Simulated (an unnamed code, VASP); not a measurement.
# Co: VASP beside the unnamed code

The input INCAR:

```
SYSTEM = Co
ALGO     = Normal         ! electronic algorithm
EDIFF    = 1E-6           ! SCF threshold, eV
EDIFFG   = -0.01          ! ionic threshold
ENCUT    = 600            ! plane-wave cutoff, eV
GGA      = CA             ! functional
IBRION   = 2              ! ionic algorithm
ISIF     = 3              ! what is computed and relaxed
ISMEAR   = -1             ! smearing method
LASPH    = .TRUE.         ! aspherical terms in the spheres
LCHARG   = .FALSE.        ! write CHGCAR
LREAL    = .FALSE.        ! projectors in reciprocal space
LWAVE    = .FALSE.        ! write WAVECAR
NELM     = 60             ! most SCF steps
NSW      = 80             ! ionic steps
PREC     = Accurate       ! precision mode
SIGMA    = 0.1            ! smearing width, eV
```

KPOINTS

```
k-points
0
G
  11 11 11
  0 0 0
```

The input POSCAR:

```
Co
1.0
    0.0000000000      2.4634331982      2.4634331982
    2.4634331982      0.0000000000      2.4634331982
    2.4634331982      2.4634331982      0.0000000000
Co
2
Direct
    0.1250000000      0.1250000000      0.1250000000
    0.8750000000      0.8750000000      0.8750000000
```

Input for the unnamed code:

```yaml
crystal:
  lattice:
    - [0.0, 2.4634331982, 2.4634331982]
    - [2.4634331982, 0.0, 2.4634331982]
    - [2.4634331982, 2.4634331982, 0.0]
  atoms:
    - { symbol: Co, position: [0.125, 0.125, 0.125] }
    - { symbol: Co, position: [0.875, 0.875, 0.875] }
hamiltonian:
  xc: lda
  pseudopotentials:
    kind: paw
    paw:
      Co: "pseudopotentials/Co.paw"
basis:
  ecutwfc: 420
  fft_grid_basis: typed
kpoints:
  mp_grid: { grid: [11, 11, 11], shift: [0, 0, 0] }
magnetization:
  spin_polarized: false
scf:
  occupations: { method: fermi_dirac, width: 0.1 }
relax:
  max_steps: 60
  f_tol: 0.01
  cell: {}
output:
  write_density: true
  write_potential: true
  elf: true
  volumetric_format: npy
```

The cell was built by a generator and needn't be a form met in nature.

Alike in both runs: task relaxation of cell and atoms; functional LDA; k mesh 11 × 11 × 11; occupations fermi-dirac, width 0.1 eV; no spin polarisation.

|  | VASP | unnamed code |
| --- | --- | --- |
| version | VASP 6.6.1 | unnamed code |
| potentials or method | VASP PAW LDA potentials, release 64 (Co) | plane waves (420 eV) with PAW, scalar-relativistic |
| plane-wave cutoff (eV) | 600 | 420 |
| valence electrons in the cell | 18 | 34 |

```tsv
	VASP	unnamed code	unnamed code less VASP
relaxed volume (Å³/atom)	13.63	13.77	+0.145
relaxed cell length with the largest relative difference (Å)	3.378	3.390	+0.0120
energy change over the relaxation (meV/atom)	-55	-45	+10.6
```

The two sets of potentials don't hold the same shells in valence. The unnamed code warned: «pseudo_functional_mismatch».

Caveats: the run has no spin polarisation. Spin polarisation is off, so any magnetic state and its effect on volume and gap are missing.

Time and hardware:

|  | VASP | unnamed code |
| --- | --- | --- |
| wall time | not given | 6.4 s |
| run on | 1 core | 2 threads |
| processor | AMD EPYC 7R43 (Zen 3) | Arm Neoverse V2 |
| launch command | `mpirun -np 1 vasp_std > vasp.out` | `dft run input.yaml --threads 2 --pin off --max-ram 5120MiB --backend cpu --events-out ev --progress --plain --runs-dir out` |

Each time is that of a single run on a host shared with other jobs, which can slow it. The unnamed code's time covers its whole relaxation, of 7 steps. The unnamed code was a development build.
